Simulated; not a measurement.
Computed with DFT PBE, scalar-relativistic, plane waves, PAW. All cells share a 420 eV cutoff and Γ-centred k meshes spaced at most about 0.3 Å⁻¹ (about 0.25 or finer for metals, 2π included). No spin polarisation.

Each guess is relaxed in cell and atoms at zero pressure, on a coarse mesh first where it starts far from rest and then on a converged one. The steps can't lower the symmetry of the start, but it can rise. Energies are static (0 K, no zero-point motion).

Two unrelaxed guesses for Ge2Sb2O:

A.

```cif
data_structure
_symmetry_space_group_name_H-M 'P-3m1'
_symmetry_Int_Tables_number 164
_cell_length_a 4.5593
_cell_length_b 4.5593
_cell_length_c 5.3779
_cell_angle_alpha 90.000
_cell_angle_beta 90.000
_cell_angle_gamma 120.000
_cell_volume 96.81
loop_
_atom_site_label
_atom_site_type_symbol
_atom_site_symmetry_multiplicity
_atom_site_Wyckoff_symbol
_atom_site_fract_x
_atom_site_fract_y
_atom_site_fract_z
_atom_site_occupancy
Ge1 Ge 2 d 0.66667 0.33333 0.16211 1
Sb1 Sb 2 d 0.33333 0.66667 0.34807 1
O1 O 1 a 0.00000 0.00000 0.00000 1
```

B.

```cif
data_structure
_symmetry_space_group_name_H-M 'P6/mmm'
_symmetry_Int_Tables_number 191
_cell_length_a 4.9106
_cell_length_b 4.9106
_cell_length_c 5.3576
_cell_angle_alpha 90.000
_cell_angle_beta 90.000
_cell_angle_gamma 120.000
_cell_volume 111.88
loop_
_atom_site_label
_atom_site_type_symbol
_atom_site_symmetry_multiplicity
_atom_site_Wyckoff_symbol
_atom_site_fract_x
_atom_site_fract_y
_atom_site_fract_z
_atom_site_occupancy
Ge1 Ge 2 c 0.33333 0.66667 0.00000 1
Sb1 Sb 2 d 0.33333 0.66667 0.50000 1
O1 O 1 a 0.00000 0.00000 0.00000 1
```

Task: Where do they end, and which end is lower?

Result: A ends lower, by 255 meV/atom. A: P-3m1 at 19.4 Å³/atom → P-3m1 at 21.2 Å³/atom; B: P6/mmm at 22.4 Å³/atom → P6/mmm at 23.3 Å³/atom. Counting Ge or Sb atoms around O (for each partner element, those within 1.25 times its shortest distance or 1.15 times the sum of covalent radii, where it is the nearest in units of that sum or under 1.3; the shortest distance is added where it is long for a bond), the end of A has O 6 from 2.4 Å and the end of B has O 6 from 2.8 Å. The end of A and the end of B both hold Sb–Sb nets. End of A. Conventional cell: a = 3.870 Å, c = 8.177 Å. Ge is surrounded by 3 O at 2.44 Å, 3 Ge at 2.98 Å and 3 Sb at 3.08 Å; Sb has 3 Sb at 2.96 Å and 3 Ge at 3.08 Å; O is surrounded by 6 Ge at 2.44 Å. End of B. Conventional cell: a = 4.825 Å, c = 5.768 Å. Ge is surrounded by 3 O at 2.79 Å, 3 Ge at 2.79 Å and 2 Sb at 2.88 Å; Sb has 3 Sb at 2.79 Å and 2 Ge at 2.88 Å; O has 6 Ge at 2.79 Å (long contacts).

Ends held by symmetry can be saddle points. Neither end is the lowest form computed: that has space group P4/mmm (No. 123) and lies 253 meV/atom below the better end. Even the lowest of the cells shown lies +0.08 eV/atom against the elements. These runs have no spin–orbit coupling, which can matter for Sb. Some structure types and database cells were kept out of the candidates from the start, so a known form may be missing.
